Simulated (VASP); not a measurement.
# ZrB3 (Pm-3n) in VASP: notebook

Runs on ZrB3. Level: r2SCAN. Tasks: single point, relaxation of cell and atoms.

Program: VASP 6.6.1. These are calculated values, not measurements. Logs are shortened: lines on timing, memory, paths and dates and some standing lists are left out, and cuts for length are marked.

## (1) The structure

Symmetry: Pm-3n, No. 223, cubic system. The conventional cell has a = 4.393 Å, b = 4.393 Å, c = 4.393 Å, α = 90.00°, β = 90.00°, γ = 90.00°. Around Zr (site symmetry m-3) lie 12 B at 2.46 Å. B (site symmetry -4m2) is surrounded by 2 B at 2.20 Å and 4 Zr at 2.46 Å.

The cell was built by a generator and needn't be a form met in nature.

## (2) Single point, r2SCAN

File POSCAR:

```
ZrB3
1.0
    4.3929885021      0.0000000000      0.0000000000
    0.0000000000      4.3929885021      0.0000000000
    0.0000000000      0.0000000000      4.3929885021
Zr B
2 6
Direct
    0.0000000000      0.0000000000      0.0000000000
    0.5000000000      0.5000000000      0.5000000000
    0.0000000000      0.5000000000      0.2500000000
    0.0000000000      0.5000000000      0.7500000000
    0.2500000000      0.0000000000      0.5000000000
    0.7500000000      0.0000000000      0.5000000000
    0.5000000000      0.7500000000      0.0000000000
    0.5000000000      0.2500000000      0.0000000000
```

File INCAR.step1:

```
SYSTEM = ZrB3
PREC = Accurate
ENCUT = 520
ISMEAR = 0
SIGMA = 0.1
LREAL = .FALSE.
LASPH = .TRUE.
NELM = 100
NBANDS = 31
GGA = PE
ALGO = Normal
EDIFF = 1E-4
LWAVE = .TRUE.
LCHARG = .FALSE.
```

File INCAR.step2:

```
SYSTEM = ZrB3
PREC = Accurate
ENCUT = 520
EDIFF = 1E-7
ISMEAR = 0
SIGMA = 0.1
LREAL = .FALSE.
LASPH = .TRUE.
NELM = 100
ALGO = Normal
ISIF = 2
LWAVE = .FALSE.
LCHARG = .FALSE.
METAGGA = R2SCAN
LMIXTAU = .TRUE.
NBANDS = 31
ISTART = 1
```

File KPOINTS:

```
regular mesh
0
G
  4 4 4
  0 0 0
```

Potentials or basis: VASP PAW PBE potentials, release 64 (Zr_sv, B).

The run is started by

```sh
$ cat potpaw_PBE.64/Zr_sv/POTCAR potpaw_PBE.64/B/POTCAR > POTCAR
$ cp INCAR.step1 INCAR
$ mpirun -np 1 vasp_std > vasp.out
$ cp INCAR.step2 INCAR
$ mpirun -np 1 vasp_std > vasp.out
```

OUTCAR:

```text
SYSTEM = ZrB3
   PREC = Accurate
   ENCUT = 520
   EDIFF = 1E-7
   ISMEAR = 0
   LREAL = .FALSE.
   LASPH = .TRUE.
   NELM = 100
   ISIF = 2
   METAGGA = R2SCAN
   ISTART = 1

 ion  position               nearest neighbor table
   1  0.000  0.000  0.000-   3 2.46   4 2.46   5 2.46   6 2.46   7 2.46   8 2.46   5 2.46   6 2.46
                             3 2.46   4 2.46   7 2.46   8 2.46   2 3.80   2 3.80   2 3.80   2 3.80
   2  0.500  0.500  0.500-   3 2.46   4 2.46   5 2.46   6 2.46   7 2.46   8 2.46   7 2.46   8 2.46
                             5 2.46   6 2.46   3 2.46   4 2.46   1 3.80   1 3.80   1 3.80   1 3.80
   3  0.000  0.500  0.250-   1 2.46   2 2.46   1 2.46   2 2.46
   4  0.000  0.500  0.750-   1 2.46   2 2.46   1 2.46   2 2.46
   5  0.250  0.000  0.500-   1 2.46   2 2.46   1 2.46   2 2.46
   6  0.750  0.000  0.500-   1 2.46   2 2.46   1 2.46   2 2.46
   7  0.500  0.750  0.000-   1 2.46   2 2.46   2 2.46   1 2.46
   8  0.500  0.250  0.000-   1 2.46   2 2.46   2 2.46   1 2.46

  LATTYP: Found a simple cubic cell.
 ALAT       =     4.3929885021

  Lattice vectors:

 A1 = (   4.3929885021,   0.0000000000,   0.0000000000)
 A2 = (   0.0000000000,   4.3929885021,   0.0000000000)
 A3 = (   0.0000000000,   0.0000000000,   4.3929885021)

Analysis of symmetry for initial positions (statically):
=====================================================================
 Subroutine PRICEL returns:
 Original cell was already a primitive cell.

 Routine SETGRP: Setting up the symmetry group for a
 simple cubic supercell.

 Subroutine GETGRP returns: Found 48 space group operations
 (whereof 24 operations were pure point group operations)
 out of a pool of 48 trial point group operations.

The static configuration has the point symmetry T_h .
 The point group associated with its full space group is O_h .

Analysis of symmetry for dynamics (positions and initial velocities):
=====================================================================
 Subroutine PRICEL returns:
 Original cell was already a primitive cell.

 Routine SETGRP: Setting up the symmetry group for a
 simple cubic supercell.

 Subroutine GETGRP returns: Found 48 space group operations
 (whereof 24 operations were pure point group operations)
 out of a pool of 48 trial point group operations.

The dynamic configuration has the point symmetry T_h .
 The point group associated with its full space group is O_h .

 Subroutine INISYM returns: Found 48 space group operations
 (whereof 24 operations are pure point group operations),
 and found     1 'primitive' translations

[... 98 lines left out ...]
   ISYM   =      2    0-nonsym 1-usesym 2-fastsym
   POTIM  = 0.5000    time-step for ionic-motion
   TEBEG  =    0.0;   TEEND  =   0.0 temperature during run
   PSTRESS=    0.0 pullay stress
   NELECT =      42.0000    total number of electrons
   NUPDOWN=      -1.0000    fix difference up-down
   EMIN   =  10.00;   EMAX   =-10.00  energy-range for DOS
   EFERMI =   0.00;   METHOD = LEGACY
   ISMEAR =     0;   SIGMA  =   0.10  broadening in eV -4-tet -1-fermi 0-gaus
   EFERMI_NEDOS =   21; number of points for ismear=-14 and -15
   IALGO  =     38    algorithm
   IMIX   =      4    mixing-type and parameters
     AMIX     =   0.40;   BMIX     =  1.00
     AMIX_MAG =   1.60;   BMIX_MAG =  1.00
  volume/ion in A,a.u.               =      10.60        71.51
  Fermi-wavevector in a.u.,A,eV,Ry     =   1.295382  2.447917 22.830774  1.678015
  Thomas-Fermi vector in A             =   2.426905
   LORBIT       =      0    0 simple, 1 ext, 2 COOP (PROOUT), +10 PAW based schemes
   METAGGA = R2SCAN    functional components
   LHFCALC =     F    Hartree Fock is set to
   AEXX    =    0.0000 exact exchange contribution
   IVDW    =     0    specifies the selected vdW correction
   LEPSILON=     F    determine dielectric tensor
   LRPA    =     F    only Hartree local field effects (RPA)
 non-spin polarized calculation
 Gauss-broadening in eV      SIGMA  =   0.10
  energy-cutoff  :      520.00
  volume of cell :       84.78
 maximum number of plane-waves:      2301
 NGX is ok and might be reduce to    36
   NGX = 17   NGY = 17   NGZ = 17

 number of electron      42.0000002 magnetization

 Free energy of the ion-electron system (eV)
  ---------------------------------------------------
  ext. energy  EPLUGINS =         0.00000000
  ---------------------------------------------------
  free energy    TOTEN  =       -81.96918672 eV

  energy without entropy =      -81.95535701  energy(sigma->0) =      -81.96227187

 E-fermi :   7.8040     XC(G=0): -12.8542

 val. band max:        7.7729116904   @ k =   0.5000   0.5000   0.0000
 cond. band min:       7.9157899664   @ k =   0.5000   0.5000   0.5000
 fundamental gap:      0.1428782760
 Fermi energy:         7.8040287570

 k-point     1 :       0.0000    0.0000    0.0000
  band No.  band energies     occupation
      1     -41.1336      2.00000
      2     -41.1006      2.00000
      3     -18.7795      2.00000
      4     -18.7795      2.00000
      5     -18.7795      2.00000
      6     -18.5912      2.00000
[... 329 lines left out ...]
     30      11.7927      0.00000
     31      11.7927      0.00000

------------------------ aborting loop because EDIFF is reached ----------------------------------------

  FORCE on cell =-STRESS in cart. coord.  units (eV):
  Direction    XX          YY          ZZ          XY          YZ          ZX
  --------------------------------------------------------------------------------------
  -------------------------------------------------------------------------------------
  Total        0.2117509      0.2117509      0.2117509      0.0000000      0.0000000      0.0000000
  in kB        4.0018031      4.0018031      4.0018031      0.0000000      0.0000000      0.0000000
  external PRESSURE =       4.0018031 kB  Pullay stress =       0.0000000 kB

 VOLUME and BASIS-vectors are now :
 -----------------------------------------------------------------------------
  energy-cutoff  :      520.00
  volume of cell :       84.78
      direct lattice vectors                 reciprocal lattice vectors
     4.392988502  0.000000000  0.000000000     0.227635469  0.000000000  0.000000000
     0.000000000  4.392988502  0.000000000     0.000000000  0.227635469  0.000000000
     0.000000000  0.000000000  4.392988502     0.000000000  0.000000000  0.227635469

 POSITION                                       TOTAL-FORCE (eV/Angst)
 -----------------------------------------------------------------------------------
      0.00000      0.00000      0.00000        -0.000000     -0.000000      0.000000
      2.19649      2.19649      2.19649        -0.000000     -0.000000      0.000000
      0.00000      2.19649      1.09825        -0.000000     -0.000000      0.000000
      0.00000      2.19649      3.29474        -0.000000      0.000000      0.000000
      1.09825      0.00000      2.19649        -0.000000      0.000000      0.000000
      3.29474      0.00000      2.19649         0.000000      0.000000     -0.000000
      2.19649      3.29474      0.00000         0.000000     -0.000000      0.000000
      2.19649      1.09825      0.00000         0.000000     -0.000000      0.000000
 -----------------------------------------------------------------------------------
    total drift:                                0.000000      0.000000      0.000000

  FREE ENERGIE OF THE ION-ELECTRON SYSTEM (eV)
  ---------------------------------------------------
  free  energy   TOTEN  =       -81.9691867239 eV

  energy  without entropy=      -81.9553570130  energy(sigma->0) =      -81.96227187
```

Wall time 75 s (1 thread of Intel Xeon 6975P-C (Granite Rapids), shared host); peak memory 0.21 GiB.

Results:

| Quantity | Value |
| --- | --- |
| Free energy | -81.9692 eV |
| Pressure | 0.4 GPa |
| Band gap on the k mesh | none (metal or under the smearing width) |

Caveat: the PAW data sets were made with another functional, which shifts forces and pressure a little.

## (3) Relaxation of cell and atoms, r2SCAN

This run uses another cell than the first one, of 9.24 Å³/atom, 0.872 times its volume.

Edit POSCAR of step 2 so:

```diff
@@ -2,5 +2,5 @@
 1.0
-    4.3929885021      0.0000000000      0.0000000000
-    0.0000000000      4.3929885021      0.0000000000
-    0.0000000000      0.0000000000      4.3929885021
+    4.1970564485      0.0000000000      0.0000000000
+    0.0000000000      4.1970564485      0.0000000000
+    0.0000000000      0.0000000000      4.1970564485
 Zr B
```

File INCAR.step1:

```
PREC     = Accurate       # precision mode
ENCUT    = 600            # plane-wave cutoff, eV
ISMEAR   = 0              # smearing method
SIGMA    = 0.1            # smearing width, eV
LREAL    = F              # projectors in reciprocal space
LASPH    = T              # aspherical terms in the spheres
NELM     = 100            # most SCF steps
GGA      = PE             # functional
ALGO     = Normal         # electronic algorithm
EDIFF    = 1E-4           # SCF threshold, eV
LWAVE    = T              # write WAVECAR
LCHARG   = F              # write CHGCAR
```

File INCAR.step2:

```
PREC     = Accurate       # precision mode
ENCUT    = 600            # plane-wave cutoff, eV
EDIFF    = 1E-7           # SCF threshold, eV
ISMEAR   = 0              # smearing method
SIGMA    = 0.1            # smearing width, eV
LREAL    = F              # projectors in reciprocal space
LASPH    = T              # aspherical terms in the spheres
NELM     = 100            # most SCF steps
ALGO     = Normal         # electronic algorithm
ISIF     = 3              # what is computed and relaxed
LWAVE    = F              # write WAVECAR
LCHARG   = F              # write CHGCAR
METAGGA  = R2SCAN         # meta-GGA
LMIXTAU  = T            
IBRION   = 2              # ionic algorithm
NSW      = 90             # ionic steps
EDIFFG   = -0.04          # ionic threshold
ISTART   = 1
```

File KPOINTS:

```
Automatic mesh
0
Gamma
  4 4 4
```

Potentials or basis: VASP PAW PBE potentials, release 64 (Zr_sv, B).

The run is started by

```sh
$ cat potpaw_PBE.64/Zr_sv/POTCAR potpaw_PBE.64/B/POTCAR > POTCAR
$ cp INCAR.step1 INCAR
$ mpirun -np 1 vasp_std > vasp.out
$ cp INCAR.step2 INCAR
$ mpirun -np 1 vasp_std > vasp.out
```

Run time: 3.3 min. Hardware: 1 thread of Intel Xeon 6975P-C (Granite Rapids), shared host; peak memory 0.23 GiB.

It converged, with:

```
Free energy                            : -81.9652 eV
Relaxed volume                         : 10.63 Å³/atom
Relaxed cell                           : a = 4.397 Å, b = 4.397 Å, c = 4.397 Å, α = 90.00°, β = 90.00°, γ = 90.00°
Space group after relaxing (to 0.05 Å) : Pm-3n (No. 223)
Energy gained by relaxing              : 115.5 meV/atom
Ionic steps                            : 3
Pressure after relaxing                : -0.1 GPa
Band gap on the k mesh                 : none (metal or under the smearing width)
```

The path:
| step | energy change (eV) | largest force (eV/Å) | pressure (GPa) | volume (Å³) |
| --- | --- | --- | --- | --- |
| 1 | 0.0000 | 0.0000 | 29.99 | 73.93 |
| 2 | -0.4940 | 0.0000 | -14.07 | 94.03 |
| 3 | -0.9243 | 0.0000 | -0.11 | 85.03 |

Final structure:
```xyz
8
Lattice="4.3974 0.0000 0.0000 0.0000 4.3974 0.0000 0.0000 0.0000 4.3974" Properties=species:S:1:pos:R:3 pbc="T T T"
Zr    0.0000    0.0000    0.0000
Zr    2.1987    2.1987    2.1987
B     0.0000    2.1987    1.0993
B     0.0000    2.1987    3.2980
B     1.0993    0.0000    2.1987
B     3.2980    0.0000    2.1987
B     2.1987    3.2980    0.0000
B     2.1987    1.0993    0.0000
```

Levels at points of the mesh, in eV from the Fermi level:
| k point | band 18 | band 19 | band 20 | band 21 | band 22 | band 23 | band 24 | band 25 |
| --- | --- | --- | --- | --- | --- | --- | --- | --- |
| (0.00, 0.00, 0.00) | -2.26 | -2.26 | -1.71 | 0.31 | 0.31 | 0.31 | 1.64 | 1.64 |
| (0.50, 0.00, 0.00) | -2.56 | -0.76 | -0.76 | -0.74 | -0.74 | 2.90 | 2.90 | 3.25 |
| (0.50, 0.50, 0.00) | -2.14 | -0.21 | -0.21 | -0.03 | -0.03 | 2.65 | 2.82 | 2.82 |
| (0.50, 0.50, 0.50) | 0.11 | 0.11 | 0.11 | 1.94 | 1.94 | 1.94 | 1.94 | 1.94 |

Caveat: the k mesh is coarse (spacing up to 0.37 Å⁻¹), so the values aren't converged; the volume moved by over 15 % at a fixed basis, so the end points are rough; the PAW data sets were made with another functional, which shifts forces and pressure a little.

## (4) Single point, r2SCAN

This run uses another cell than the first one, of 9.24 Å³/atom, 0.872 times its volume.

POSCAR is that of step 3.

File INCAR.step1:

```
ALGO = Normal ; EDIFF = 1E-4
ENCUT = 520 ; GGA = PE
ISMEAR = 0 ; LASPH = T
LCHARG = F ; LREAL = F
LWAVE = T ; NBANDS = 31
NELM = 100 ; PREC = Accurate
SIGMA = 0.1
```

File INCAR.step2:

```
ALGO = Normal ; EDIFF = 1E-6
ENCUT = 520 ; ISIF = 2
ISMEAR = 0 ; ISTART = 1
LASPH = T ; LCHARG = T
LELF = T ; LMIXTAU = T
LREAL = F ; LVHAR = T
LWAVE = F ; METAGGA = R2SCAN
NBANDS = 31 ; NELM = 100
PREC = Accurate ; SIGMA = 0.1
```

File KPOINTS:

```
k-points
0
Gamma
  4 4 4
```

Potentials or basis: VASP PAW PBE potentials, release 64 (Zr_sv, B).

The run is started by

```sh
$ cat potpaw_PBE.64/Zr_sv/POTCAR potpaw_PBE.64/B/POTCAR > POTCAR
$ cp INCAR.step1 INCAR
$ mpirun -np 1 vasp_std > vasp.out
$ cp INCAR.step2 INCAR
$ mpirun -np 1 vasp_std > vasp.out
```

OUTCAR:

```text
EDIFF = 1E-6
   ENCUT = 520
   ISIF = 2
   ISMEAR = 0
   ISTART = 1
   LASPH = T
   LREAL = F
   METAGGA = R2SCAN
   NELM = 100
   PREC = Accurate

 ion  position               nearest neighbor table
   1  0.000  0.000  0.000-   3 2.35   4 2.35   5 2.35   6 2.35   7 2.35   8 2.35   5 2.35   6 2.35
                             3 2.35   4 2.35   7 2.35   8 2.35   2 3.63   2 3.63   2 3.63   2 3.63
   2  0.500  0.500  0.500-   3 2.35   4 2.35   5 2.35   6 2.35   7 2.35   8 2.35   7 2.35   8 2.35
                             5 2.35   6 2.35   3 2.35   4 2.35   1 3.63   1 3.63   1 3.63   1 3.63
   3  0.000  0.500  0.250-   4 2.10   4 2.10   1 2.35   2 2.35   1 2.35   2 2.35
   4  0.000  0.500  0.750-   3 2.10   3 2.10   1 2.35   2 2.35   1 2.35   2 2.35
[... 543 lines left out ...]
  in kB      300.0614749    300.0614749    300.0614749      0.0000000     -0.0000000      0.0000000
  external PRESSURE =     300.0614749 kB  Pullay stress =       0.0000000 kB

 VOLUME and BASIS-vectors are now :
 -----------------------------------------------------------------------------
  energy-cutoff  :      520.00
  volume of cell :       73.93
      direct lattice vectors                 reciprocal lattice vectors
     4.197056448  0.000000000  0.000000000     0.238262223  0.000000000  0.000000000
     0.000000000  4.197056448  0.000000000     0.000000000  0.238262223  0.000000000
     0.000000000  0.000000000  4.197056448     0.000000000  0.000000000  0.238262223

 POSITION                                       TOTAL-FORCE (eV/Angst)
 -----------------------------------------------------------------------------------
      0.00000      0.00000      0.00000         0.000000     -0.000000     -0.000000
      2.09853      2.09853      2.09853         0.000000     -0.000000     -0.000000
      0.00000      2.09853      1.04926         0.000000      0.000000      0.000000
      0.00000      2.09853      3.14779         0.000000     -0.000000     -0.000000
      1.04926      0.00000      2.09853        -0.000000     -0.000000     -0.000000
      3.14779      0.00000      2.09853         0.000000      0.000000      0.000000
      2.09853      3.14779      0.00000        -0.000000     -0.000000     -0.000000
      2.09853      1.04926      0.00000         0.000000      0.000000      0.000000
 -----------------------------------------------------------------------------------
    total drift:                                0.000000      0.000000     -0.000000

  FREE ENERGIE OF THE ION-ELECTRON SYSTEM (eV)
  ---------------------------------------------------
  free  energy   TOTEN  =       -81.0382132180 eV

  energy  without entropy=      -81.0312543487  energy(sigma->0) =      -81.03473378
```

OUTCAR.step1:

```text
EDIFF = 1E-4
   ENCUT = 520
   GGA = PE
   ISMEAR = 0
[... 573 lines left out ...]
      1.04926      0.00000      2.09853         0.000000     -0.000000     -0.000000
      3.14779      0.00000      2.09853        -0.000000      0.000000      0.000000
      2.09853      3.14779      0.00000        -0.000000      0.000000     -0.000000
      2.09853      1.04926      0.00000        -0.000000     -0.000000      0.000000
 -----------------------------------------------------------------------------------
    total drift:                                0.000000      0.000000     -0.000000

  FREE ENERGIE OF THE ION-ELECTRON SYSTEM (eV)
  ---------------------------------------------------
  free  energy   TOTEN  =       -49.3465311814 eV

  energy  without entropy=      -49.3392563449  energy(sigma->0) =      -49.34289376
```

OSZICAR.step1:

```text
N       E                     dE             d eps       ncg     rms          rms(c)
DAV:   1     0.281840791731E+03    0.28184E+03   -0.21949E+04   620   0.135E+03
DAV:   2    -0.273841893519E+02   -0.30922E+03   -0.29628E+03   706   0.349E+02
DAV:   3    -0.502868639466E+02   -0.22903E+02   -0.22338E+02  1105   0.727E+01
DAV:   4    -0.510049812600E+02   -0.71812E+00   -0.71664E+00   788   0.107E+01
DAV:   5    -0.510234388912E+02   -0.18458E-01   -0.18456E-01   956   0.149E+00    0.450E+01
DAV:   6    -0.493155807856E+02    0.17079E+01   -0.50793E+00   745   0.119E+01    0.208E+01
DAV:   7    -0.493529896932E+02   -0.37409E-01   -0.12463E+00   980   0.431E+00    0.467E+00
DAV:   8    -0.493488317407E+02    0.41580E-02   -0.22241E-01   774   0.278E+00    0.108E+00
DAV:   9    -0.493466306293E+02    0.22011E-02   -0.18751E-02   831   0.861E-01    0.193E-01
DAV:  10    -0.493465311814E+02    0.99448E-04   -0.37561E-04   668   0.126E-01
   1 F= -.49346531E+02 E0= -.49342894E+02  d E =-.727484E-02
```

Wall time 43 s (1 thread of Intel Xeon 6975P-C (Granite Rapids), shared host); peak memory 0.18 GiB.

What came out:

| Item | Value |
| --- | --- |
| Free energy | -81.0382 eV |
| Pressure | 30.0 GPa |
| Band gap on the k mesh | none (metal or under the smearing width) |

Caveat: the k mesh is coarse (spacing up to 0.37 Å⁻¹), so the values aren't converged; the pressure on the cell as given is tens of GPa; the PAW data sets were made with another functional, which shifts forces and pressure a little.

## (5) Summary

| task | cell | cutoff (eV) | mesh quality | gap on the mesh (eV) | pressure (GPa) |
| --- | --- | --- | --- | --- | --- |
| single point | Pm-3n, 10.6 Å³/atom | 520 | not flagged | none | 0.4 |
| relaxation of cell and atoms | relaxed | 600 | coarse | none | -0.1 |
| single point | Pm-3n, 9.24 Å³/atom | 520 | coarse | none | 30.0 |

Alike in all rows: level r2SCAN; potentials or basis VASP PAW PBE potentials, release 64 (Zr_sv, B); no spin polarisation; k mesh 4 × 4 × 4; smearing gaussian 0.1 eV.

Caveats: some runs use coarse meshes; the PAW data sets were made with another functional, which shifts forces and pressure a little; the volume moved by over 15 % at a fixed basis, so the end points are rough (some runs); the pressure on the cell as given is tens of GPa (some runs).

Total energies depend on the potentials used, so only differences within one code and one set of settings carry meaning.
